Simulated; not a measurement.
# Al: what a guessed cell relaxes into, part 2 of 2

Aim: relax a trial structure of Al and see where it ends.

DFT PBE, scalar-relativistic, plane waves, PAW.

## (4) Full relaxation

The end of the coarse run is made exact in the group found at a tolerance of 0.06 Å and reduced to its primitive cell.

input.yaml reads:

```yaml
crystal:
  lattice:
    - [-3.6121623159, 3.6121623159, 3.6121623159]
    - [3.6121623159, -3.6121623159, 3.6121623159]
    - [3.6121623159, 3.6121623159, -3.6121623159]
  atoms:
    - { symbol: Al, position: [0.25, 0.25, 0.25] }
    - { symbol: Al, position: [0.5, 0.0, 0.25] }
    - { symbol: Al, position: [0.0, 0.25, 0.5] }
    - { symbol: Al, position: [0.25, 0.5, 0.0] }
    - { symbol: Al, position: [0.75, 0.75, 0.75] }
    - { symbol: Al, position: [0.5, 0.0, 0.75] }
    - { symbol: Al, position: [0.0, 0.75, 0.5] }
    - { symbol: Al, position: [0.75, 0.5, 0.0] }
basis:
  ecutwfc: 420
kpoints:
  mp_grid: { grid: [8, 8, 8] }
hamiltonian:
  xc: pbe
scf:
  occupations: { method: gaussian, width: 0.1 }
output:
  forces: true
  stress: true
  eigenvalues: true
relax:
  adjacent_minimum: "off"
  f_tol: 0.01
  max_steps: 80
  cell: { stress_tol: 0.05 }
```

The run is started by

```bash
$ dft run input.yaml --threads 1 --pin off --max-ram 2048MiB --backend cpu --events-out ev --progress --plain --runs-dir out
```

The program printed (excerpt; [...] marks lines left out):

```text
Warning: RAYON_NUM_THREADS=1 ignored (pool sized by the plan → 1); use --threads N
[...]
Pseudopotentials: kind: paw
Pseudopotential: Al, paw, valence charge 3, recommended cutoff 420 eV (normal), Al.paw
Functional definition: PBE
[...]
Crystal: 8 atoms, lattice volume = 188.522 Å³
Basis set: ecut = 420 eV, 3589 PW (Γ), exchange–correlation on 90×90×90 points (8 copies of the dense FFT grid, shifted against one another)
Bands: 20, of which v1, the nominal top of the filled ones, is band 12 counted from 1 (11 counted from 0)
Symmetry: 48 space group operations
Space group: Ia-3d (ITA 230), of the structure as read, at distance tolerance 5.7e-5 Å
k-points: 29 of 512
[...]
SCF iter   1: F=—  HF=-4295.134155 eV  |F-HF|=—  |Δ(HF+E_count)|=         —  Δρ=2.60e-3  dr2=1.90e-2  ethr=1.77e-3  ⟨swp⟩=7.7  Hψ=3659  notcnv=0  defer=1
[...]
--- Relaxed structure (2 steps of the walk, 2 accepted, 1 SCFs on fresh bases) ---
  F+E_penalty+E_count = -4295.13113915 eV   max|allowed force component| = 2.862e-17 eV/Å   (the final SCF, on the basis selected at the relaxed cell)
  cell:  # Å, volume = 189.3805 Å³
    - [-3.6176380407259443, 3.6176380407259443, 3.6176380407259443]
    - [3.6176380407259443, -3.6176380407259443, 3.6176380407259443]
    - [3.6176380407259443, 3.6176380407259443, -3.6176380407259443]
  atoms:
    - { symbol: Al, position: [0.25, 0.25, 0.25] }
    - { symbol: Al, position: [0.49999999999999994, 0.0, 0.24999999999999994] }
    - { symbol: Al, position: [0.0, 0.24999999999999994, 0.49999999999999994] }
    - { symbol: Al, position: [0.24999999999999994, 0.49999999999999994, 0.0] }
    - { symbol: Al, position: [0.7499999999999999, 0.7499999999999999, 0.7499999999999999] }
    - { symbol: Al, position: [0.4999999999999999, 0.0, 0.7499999999999999] }
    - { symbol: Al, position: [0.0, 0.7499999999999999, 0.4999999999999999] }
    - { symbol: Al, position: [0.7499999999999999, 0.4999999999999999, 0.0] }
```

Wall time 16 s (1 thread of Arm Neoverse V2, shared host); peak memory 0.42 GiB.

The steps of the relaxation:

```
step  energy from step 1 (eV/cell)  largest force component (eV/Å)  pressure (GPa)  volume (Å³)
   1                        0.0000                          0.0000            0.20       188.52
   2                       -0.0003                          0.0000           -0.01       189.38
   3                       -0.0005                          0.0000           -0.01       189.38
```

Step 1 is the start. Step 3 repeats the geometry before it on a plane-wave basis chosen anew for that cell, so its energy need not be comparable with the rows above.

Lengths and angles in the start's conventional setting:

|  | before | after | change |
| --- | --- | --- | --- |
| a (Å) | 7.224 | 7.235 | +0.2 % |
| b (Å) | 7.224 | 7.235 | +0.2 % |
| c (Å) | 7.224 | 7.235 | +0.2 % |
| volume (Å³/atom) | 23.57 | 23.67 | +0.5 % |
| shortest distance (Å) | 2.554 | 2.558 | +0.2 % |
| space group (0.01 Å) | Ia-3d | Ia-3d | same |

The run keeps the 48 symmetry operations of the start, so it could not have lowered the symmetry.

## (5) A further run, with the input changed

input.yaml reads:

```yaml
crystal:
  lattice:
    - [-3.6176380407, 3.6176380407, 3.6176380407]
    - [3.6176380407, -3.6176380407, 3.6176380407]
    - [3.6176380407, 3.6176380407, -3.6176380407]
  atoms:
    - { symbol: Al, position: [0.25, 0.25, 0.25] }
    - { symbol: Al, position: [0.5, 0.0, 0.25] }
    - { symbol: Al, position: [0.0, 0.25, 0.5] }
    - { symbol: Al, position: [0.25, 0.5, 0.0] }
    - { symbol: Al, position: [0.75, 0.75, 0.75] }
    - { symbol: Al, position: [0.5, 0.0, 0.75] }
    - { symbol: Al, position: [0.0, 0.75, 0.5] }
    - { symbol: Al, position: [0.75, 0.5, 0.0] }
basis:
  ecutwfc: "400 K"
kpoints:
  mp_grid: { grid: [8, 8, 8] }
hamiltonian:
  xc: pbe
scf:
  occupations: { method: gaussian, width: 0.1 }
  max_iter: 75
output:
  forces: true
  eigenvalues: true
  stress: true
```

The run is started by

```bash
$ dft run input.yaml --threads 1 --pin off --max-ram 2048MiB --backend cpu --events-out ev --progress --plain --runs-dir out
```

The program printed:

```text
Error: inconsistent input (basis.ecutwfc, kpoints): the smallest per-k basis holds n_pw = 0 plane waves (k-point 1, counted from 0 among those solved) but the deck needs at least 13 band(s) per channel, and no run solves more bands than the smallest per-k basis has plane waves; raise basis.ecutwfc until the smallest per-k basis, which caps the automatic band count, holds at least 13 plane waves
```

Run time: 0.06 s. Hardware: 1 thread of Arm Neoverse V2, shared host; peak memory 0.061 GiB.

## (6) Reading the log

The run ended at the input check. Its message: «inconsistent input (basis.ecutwfc, kpoints): the smallest per-k basis holds n_pw = 0 plane waves (k-point 1, counted from 0 among those solved) but the deck needs at least 13 band(s) per channel ...»

The suspect setting: basis.ecutwfc is 400 K. The trouble is the unit typed with the number. At this value the smallest basis holds 0 plane waves, fewer than the 13 bands to be solved.

What to do: set basis.ecutwfc to 420.

## (7) Summary of results

What follows sums up all 2 parts. Changes of volume or cell count from the first structure of part 1.

| quantity | value |
| --- | --- |
| symmetry at the end (tolerance 0.05 Å) | space group Ia-3d (No. 230) |
| conventional cell | a = 7.235 Å, b = 7.235 Å, c = 7.235 Å, α = 90.00°, β = 90.00°, γ = 90.00° |
| volume | 23.67 Å³/atom |
| energy over the standard state | +0.61 eV/atom |
| gap on the mesh | none (metal) |

In words: The space group Ia-3d (No. 230) is kept, and the volume per atom grows by 39.9 % from the first guess. It lies above the element's standard state, so it is metastable at best. No finished test with a distortion of lower symmetry is shown, so the end may be a saddle point.
